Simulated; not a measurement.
## Two runs on CuO

The structure comes from a relaxation in the same program, started in the CsCl type, and has space group Pm-3m. Whether it is a known phase or the ground state wasn't checked.

First run: DFT, PBE, PAW with the program's default frozen-core files, scalar-relativistic.

Command: `dft run input.yaml --threads 1 --pin off --max-ram 2048MiB --backend cpu --events-out ev --progress --plain --runs-dir out` The run took 12 s on 1 thread of Arm Neoverse V2, with other jobs on the host, peak memory 0.34 GiB.

```yaml
crystal:
  lattice:
    - [2.6368332336, 0.0, 0.0]
    - [0.0, 2.6368332336, 0.0]
    - [0.0, 0.0, 2.6368332336]
  atoms:
    - { symbol: Cu, position: [0.0, 0.0, 0.0] }
    - { symbol: O, position: [0.5, 0.5, 0.5] }
kpoints:
  mp_grid: { grid: [12, 12, 12] }
  band_path:
    path:
      - [0.0, 0.0, 0.0]
      - [0.0, 0.5, 0.0]
      - [0.5, 0.5, 0.0]
      - [0.0, 0.0, 0.0]
      - [0.5, 0.5, 0.5]
      - [0.0, 0.5, 0.0]
      - [0.5, 0.5, 0.5]
      - [0.5, 0.5, 0.0]
    npoints: 14
scf:
  occupations: { method: fermi_dirac, width: 0.08 }
hamiltonian:
  xc: pbe
  pseudopotentials: { kind: paw }
output:
  forces: true
  stress: true
  eigenvalues: true
  efg: { contact_densities: true }
  populations: true
  bader: true
  dos: { projected: true, de: 0.2, e_range: [-14, 8] }
  write_density: true
  write_potential: true
  elf: true
  volumetric_format: npy
```

Result: converged; pressure 0.00 GPa; 6 SCF iterations.

A second run of a changed input logged this at its end:

```
Error: invalid value for `kpoints.mp_grid.kspacing`: mutually exclusive with `grid` — set one or the other
```

**Question.** What was wrong with the input?

**Answer.** A mesh with a zero or a mesh and a spacing, by this change (others could give a like log):
```diff
@@ -8,5 +8,5 @@
     - { symbol: O, position: [0.5, 0.5, 0.5] }
 kpoints:
-  mp_grid: { grid: [12, 12, 12] }
+  mp_grid: { grid: [12, 12, 12], kspacing: 0.3 }
   band_path:
     path:
@@ -22,4 +22,5 @@
 scf:
   occupations: { method: fermi_dirac, width: 0.08 }
+  max_iter: 60
 hamiltonian:
   xc: pbe
@@ -31,9 +32,3 @@
   efg: { contact_densities: true }
   populations: true
-  bader: true
-  dos: { projected: true, de: 0.2, e_range: [-14, 8] }
-  write_density: true
-  write_potential: true
-  elf: true
-  volumetric_format: npy
```
